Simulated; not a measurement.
Level of theory: DFT PBE, scalar-relativistic, plane waves, PAW. Cutoff 420 eV, Γ-centred meshes of about 0.25 Å⁻¹ or finer for metals and 0.3 Å⁻¹ for insulators (2π included), Gaussian smearing. No spin polarisation.

Temperature and zero-point effects are left out.

Two relaxed structures of Si₄W:

A.

```xyz
5
Lattice="-2.3419 2.9733 3.0061 2.3419 -2.9733 3.0061 2.3419 2.9733 -3.0061" Properties=species:S:1:pos:R:3 pbc="T T T"
Si    2.3419    1.1690   -1.1655
Si    0.0000    1.8043    4.1716
Si    2.3419    1.1690    1.1655
Si    0.0000    1.8043    1.8407
W     0.0000    0.0000    0.0000
```

B.

```xyz
5
Lattice="-2.5727 2.5727 3.0853 2.5727 -2.5727 3.0853 2.5727 2.5727 -3.0853" Properties=species:S:1:pos:R:3 pbc="T T T"
Si    1.6302    1.6302   -0.9414
Si   -0.9425    0.9425    4.0267
Si    0.9425    0.9425    2.1439
Si    0.9425   -0.9425    4.0267
W     0.0000    0.0000    0.0000
```

Question: Which form is favoured at zero pressure, and by what margin per atom?

Answer: B is lower, by 11 meV/atom. A has space group Immm (No. 71), 16.7 Å³/atom and no gap on its mesh; B has space group I-42m (No. 121), 16.3 Å³/atom and no gap. Counting Si atoms around W (those within 1.25 times the shortest such distance or 1.15 times the sum of covalent radii, 1.27 where that leaves under three; a plus sign parts nearer from farther groups), A has W 4+8 and B has W 8. A holds Si–Si bonds in all directions (shortest 2.33 Å); in B the shortest Si–Si distance is 2.66 Å, near bonding range too. Even the lower one lies +0.22 eV/atom against the reference forms of the elements (uncorrected), so neither is stable at this level. In A, Si has 2 Si at 2.33–2.34 Å, 2 Si at 2.52 Å, 1 W at 2.58 Å and 2 W at 2.87 Å; W is surrounded by 4 Si at 2.58 Å and 8 Si at 2.87 Å. In B, Si is surrounded by 2 W at 2.49–2.52 Å, 3 Si at 2.66–2.67 Å, 4 Si at 2.92 Å and 2 Si at 3.23 Å; around W lie 8 Si at 2.49–2.52 Å. Both come from trial cells of a structure search, whose lowest cell (Ccce, 14.9 Å³/atom) lies 148 meV/atom below the lower of the two.

The k mesh leaves some 4 meV/atom of noise in the energy of each metallic cell. Spin–orbit coupling, which can matter for W, is left out. Cells relaxed within their symmetry can be saddle points. Some structure types and database cells were kept out of the candidates from the start, so a known form may be missing.

Time and hardware: 3 of the runs behind this (PBE cell relaxation; inputs of 5 to 10 atoms) took 31 to 97 s of wall time each, on one thread of Arm Neoverse V2. Launch command: `dft run input.yaml --threads 1 --pin off --max-ram 2560MiB --backend cpu --events-out ev --progress --plain --runs-dir out`. The hosts were shared, so the times are rough. The program was a development build.
